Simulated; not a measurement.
## RbBe2F5: reading a single point

```
CELL_PARAMETERS angstrom
3.96941 2.33316 -0.04089
4.03226 -2.37724 -0.03221
0.16335 -0.02338 -6.09911
ATOMIC_POSITIONS crystal
F 0.29485 0.32085 0.19558
F 0.55715 0.93126 0.45815
Be 0.69410 0.63808 0.58151
F 0.62350 0.69014 0.81237
F 0.03527 0.35635 0.52211
Be 0.36770 0.25915 0.45330
F 0.47675 0.47882 0.51613
Rb 0.01607 0.97985 0.99277
```

Level: a composed functional ({exchange: slater, correlation: pbe}), no spin polarisation; 420 eV; 5×5×3 (shifted by 0, 0, 0.5 steps) mesh; fermi-dirac occupations (width 0.0473 eV); the program, fixed geometry.

Task: Which element gives electrons and which takes them?

Result: Bader charges in e: Rb +0.91, Be +1.74, F -0.88. In the mean Be gives up most and F takes most.

Task: What does the stress say?

Result: The pressure is 6.9 GPa (compression positive), so with the atoms held at these fractions the cell would first expand; the forces are large, so a full relaxation may end otherwise. The principal stresses 2.8, 6.1, 12.0 GPa differ, so its shape would change too.

Task: Is there a gap, and of what kind?

Result: The gap on the k mesh is 5.77 eV; the mesh may miss the band edges, so the true gap of this level can be smaller.

Task: Which orbitals make up the band edges?

Result: Within 0.7 eV of the edges, the states project mainly on F p (98 %) below the gap and on Rb s (57 %), Be s (16 %) and F s (14 %) above it.

Task: Which atom feels the largest force, and which way?

Result: The largest is on Be6: 4.96 eV/Å, components (1.12, -3.05, 3.74). It makes 132° with the line to a nearest neighbour, F2 at 1.35 Å.

Origin: a strained cell with displaced atoms, so it need not be a known compound. Caveats: an odd or shifted mesh can miss the band edges, so this level's true gap may be smaller; atoms or cell far from equilibrium.

Cost: the run behind this (8 atoms in its input) needed 91 s (wall time) on one thread (processor not recorded). The program was a development build.
